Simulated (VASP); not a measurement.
The system is CsBr.

```
Cs Br
1.0
     0.00000    3.65696    3.65696
     3.65696    0.00000    3.65696
     3.65696    3.65696    0.00000
Cs Br
1 1
Direct
  0.00000 0.00000 0.00000
  0.50000 0.50000 0.50000
```

The cell was built by a generator and needn't be a form met in nature.

Base run:

* Program: VASP 6.6.1
* Functional: r2SCAN
* Potentials or basis: VASP PAW PBE potentials, release 64 (Cs_sv, Br)
* Cutoff: 520 eV
* k mesh: 4 × 4 × 4
* Occupations: gaussian, width 0.01 eV
* Spin: no spin polarisation

Its results: band gap on the k mesh 4.89 eV, direct; pressure 0.0 GPa.

Task: The run is repeated on the same cell with these changes: functional from r2SCAN to HSE06. What comes out?

Result: Band gap on the k mesh 5.46 eV, direct; pressure 0.2 GPa.

HSE06 gives the wider gap, since exact exchange removes part of the self-interaction.

Caveats: the PAW data sets were made with another functional, which shifts forces and pressure a little; spin-orbit coupling is left out, which moves the levels of the heavy elements.

Wall-clock times with 2 atoms in the input: r2SCAN single point, 43 s; HSE06 single point, 7 min. They ran on one MPI rank of Intel Xeon 6975P-C (Granite Rapids). Launch command: `mpirun -np 1 vasp_std > vasp.out`. Each time covers all that its run computed. The hosts were shared, so the times are rough.
